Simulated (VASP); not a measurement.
Wanted: the native input for a VASP 6.6.1 run.

```
Task                               : single point
Functional                         : HSE06
Potentials or basis                : VASP PAW PBE potentials, release 64 (Si, S)
Cutoff                             : 520 eV
k mesh                             : 6 × 6 × 2
Occupations                        : gaussian, width 0.01 eV
Spin                               : no spin polarisation
Dipole correction                  : no
Exchange at q = 0                  : truncated
Grid for exact exchange (PRECFOCK) : Normal
Screening parameter                : 0.2079 1/A
Further INCAR settings             : ALGO = Normal; EDIFF = 1e-06; NBANDS = 15
```

SiS2:

```
Si S
1.0
     3.28114    0.00000    0.00000
    -1.64057    2.84155    0.00000
     0.00000    0.00000    5.89254
Si S
1 2
Direct
  0.00000 0.00000 0.00000
  0.33333 0.66667 0.22289
  0.66667 0.33333 0.77711
```

The cell was built by a generator and needn't be a form met in nature.

One way to write it, as run:

POSCAR

```
SiS2
1.0
    3.2811377179      0.0000000000      0.0000000000
   -1.6405688589      2.8415486170      0.0000000000
    0.0000000000      0.0000000000      5.8925371355
Si S
1 2
Direct
    0.0000000000      0.0000000000      0.0000000000
    0.3333333333      0.6666666667      0.2228893843
    0.6666666667      0.3333333333      0.7771106157
```

INCAR.step1

```
SYSTEM = SiS2
PREC = Accurate
ENCUT = 520
EDIFF = 1E-5
ISMEAR = 0
SIGMA = 0.01
LREAL = .FALSE.
LASPH = .TRUE.
NELM = 100
ALGO = Normal
ISIF = 2
LWAVE = .TRUE.
LCHARG = .FALSE.
NBANDS = 15
GGA = PE
```

INCAR.step2

```
SYSTEM = SiS2
PREC = Accurate
ENCUT = 520
EDIFF = 1E-6
ISMEAR = 0
SIGMA = 0.01
LREAL = .FALSE.
LASPH = .TRUE.
NELM = 100
ALGO = Normal
ISIF = 2
LWAVE = .FALSE.
LCHARG = .FALSE.
GGA = PE
LHFCALC = .TRUE.
HFSCREEN = 0.2079
PRECFOCK = Normal
NBANDS = 15
ISTART = 1
```

KPOINTS

```
regular mesh
0
G
  6 6 2
  0 0 0
```

Potentials or basis: VASP PAW PBE potentials, release 64 (Si, S).

Command:

```console
$ cat potpaw_PBE.64/Si/POTCAR potpaw_PBE.64/S/POTCAR > POTCAR
$ cp INCAR.step1 INCAR
$ mpirun -np 1 vasp_std > vasp.out
$ cp INCAR.step2 INCAR
$ mpirun -np 1 vasp_std > vasp.out
```

It gave:

| Quantity | Value |
| --- | --- |
| Pressure | -1.1 GPa |
| Largest force | 0.335 eV/Å |
| Band gap on the k mesh | 2.24 eV, indirect (least direct gap 2.85 eV) |

Caveat: the k mesh is coarse (spacing up to 0.53 Å⁻¹), so the values aren't converged, least of all with exact exchange; the PAW data sets were made with another functional, which shifts forces and pressure a little; this functional lacks dispersion, which binds the layers, so the pressure and a relaxed spacing across them are unreliable.

It took 7.2 min on 1 thread of AMD EPYC 9R45 (Zen 5), with other jobs on the host, peak memory 0.24 GiB.
